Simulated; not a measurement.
## A plane-wave run on Rb₂O

Input file of the program:

```yaml
crystal:
  lattice:
    - [0.0, 3.366462, 3.366462]
    - [3.366462, 0.0, 3.366462]
    - [3.366462, 3.366462, 0.0]
  atoms:
    - { symbol: Rb, position: [0.25, 0.25, 0.25] }
    - { symbol: Rb, position: [0.75, 0.75, 0.75] }
    - { symbol: O, position: [0.0, 0.0, 0.0] }
  symmetry: { tolerance: 0.0003 }
kpoints:
  mp_grid: { grid: [7, 7, 7], shift: [0, 0, 0] }
  band_path:
    path:
      - [0.0, 0.0, 0.0]
      - [0.5, 0.0, 0.5]
      - [0.625, 0.25, 0.625]
      - [0.375, 0.375, 0.75]
      - [0.0, 0.0, 0.0]
      - [0.5, 0.5, 0.5]
      - [0.5, 0.25, 0.75]
      - [0.5, 0.0, 0.5]
    npoints: 8
magnetization:
  spin_polarized: false
scf:
  occupations: { method: cold, width: 0.0686 }
  lower_state_search: "off"
  max_iter: 200
hamiltonian:
  pseudopotentials: { kind: paw }
  xc: pbe
basis:
  ecutwfc: 420
  fft_grid_basis: typed
output:
  forces: true
  stress: true
  eigenvalues: true
  bader: true
  populations: true
  elf: true
  write_potential: true
  volumetric_format: npy
  dos:
    e_range: [-12, 8]
    de: 0.05
    projected: { site_lists: { O: [O], Rb: [Rb] } }
checkpoint:
  read: saved_state
```

The run starts from an earlier solution of this cell. 

Excerpt of what it printed:

```
Pseudopotentials: kind: paw
Pseudopotential: Rb, paw, valence charge 9, recommended cutoff 420 eV (normal), Rb.paw
Pseudopotential: O, paw, valence charge 6, recommended cutoff 420 eV (normal), O.paw
Functional definition: PBE
  exchange = pbe_x(kappa = kappa, mu = beta*pi^2/3)
  correlation = pbe_c(beta = beta)
Crystal: 3 atoms, lattice volume = 76.305 Å³
Basis set: ecut = 420 eV, 1459 PW (Γ), exchange–correlation on 64×64×64 points (8 copies of the dense FFT grid, shifted against one another)
Bands: 16, of which v1, the nominal top of the filled ones, is band 12 counted from 1 (11 counted from 0)
Symmetry: 48 space group operations
Space group: Fm-3m (ITA 225), of the structure as read, at distance tolerance 1.3e-3 Å
k-points: 20 of 343
Initial density: read from a saved state, or passed on in memory by an earlier SCF of this step, an earlier step, the calling program or the single point that the run made first
Functional: x = pbe(κ = 0.804, μ = 0.2195), c = pbe(β = 0.0667)
SCF iter   1: F=—  Δρ=2.34e-4  dr2=3.18e-5
SCF iter   2: F=—  S|Δr|=    0.00e0  Δρ=9.99e-5  dr2=2.87e-6
SCF iter   3: F=—  S|Δr|=    0.00e0  Δρ=7.66e-5  dr2=4.17e-6
SCF iter   4: F=—  S|Δr|=    0.00e0  Δρ=3.14e-5  dr2=4.60e-7
SCF iter   5: F=-7102.3281 eV  S|Δr|=    0.00e0  Δρ=5.77e-6  dr2=1.68e-8
Free energy (F): -7102.3281 eV
Harris-Foulkes:  -7102.3281 eV  (|F-HF|=1.01e-7)
Internal energy: -7102.3281 eV  (E = F + TS)
E sigma→0 (E₀):  -7102.3281 eV
Fermi energy:    6.7852 eV
--- Per-component energies (eV) ---
  E_band       = -122.5077
  E_kinetic    = 561.7149
  E_local      = -1367.2280  (includes V_loc(G=0)·N_el)
  E_nonlocal   = 394.4589
  E_hartree    = 384.2443
  E_xc         = -337.5967
  E_vxc        = -371.4916  (∫ρ·V_xc dr)
  E_paw        = -5393.1602  (= ΣΔE_a)
  E_vpaw       = -108.4510  (= ΣTr[D̂ρ^β])
  E_aug_tail   = 0.0024  (compensation charges beyond the density's cutoff)
  E_ewald      = -1344.7637
  E_smearing   = 0.0000  (= −TS)
--- Stress (GPa, compression-positive) ---
        1.5706       0.0000       0.0000
        0.0000       1.5706       0.0000
        0.0000       0.0000       1.5706
  P = ⅓ Tr σ = 1.5706 GPa (15.706 kbar)
--- Bader charges: 3 sites ---
  site symbol  charge [e]  shift [e]
     0     Rb      0.7296     0.0000
     1     Rb      0.7296     0.0000
     2      O     -1.4592     0.0000
```

Origin: a known structure type with other elements, at an estimated volume, so it need not be a known compound.

Cost: the run behind this (3 atoms in its input) took 13 s (wall time) on one thread (processor not recorded). The program was a development build.
